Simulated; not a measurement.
AlGaAs₂ and its competing phases

Level of theory: DFT PBE, scalar-relativistic, plane waves, PAW. Settings: cutoff 420 eV, Γ-centred meshes spaced at most about 0.3 Å⁻¹ (2π included), Gaussian smearing. No spin polarisation.

The zero of energy is the elements' standard structures at the same level; no fitted shifts are applied.

All energies are static (0 K, no zero-point motion). The reference form of As is held partly by dispersion forces, which this level lacks.

The competitors are the elements and 6 reference phases of this chemical system (from databases or known types: Al3Ga, AlAs, AlGa3, AlGaAs2, Ga3As, GaAs), relaxed at the same level; other known phases may be missing.

The candidate was reached from: Al and Ga ordered on zinc blende sites.

```
Al Ga As
1.0
     4.05840    0.00000    0.00000
     0.00000    4.05840    0.00000
     0.00000    0.00000    5.73349
Al Ga As
1 1 2
Cartesian
  2.0292 2.0292 2.8667
  0.0000 0.0000 0.0000
  2.0292 0.0000 1.4432
  0.0000 2.0292 4.2903
```

Question: Where does it stand against these competitors?

Answer: Too close to call. Its formation energy is -0.416 eV/atom. The lowest competing mixture at this composition is this:

```csv
phase,space group,source,share of atoms,ΔE_f (eV/atom)
AlAs,F-43m (No. 216),COD,0.5000,-0.487
GaAs,F-43m (No. 216),COD,0.5000,-0.352
```

The mixture lies at -0.419 eV/atom, and the candidate lies level with it within the noise. The candidate matches no cell in the subsets of the Crystallography Open Database and the Materials Project at hand. Checks: phonons real on a 2×2×1 q mesh, imaginary between its points (to 17i cm⁻¹, which can come from the interpolation).
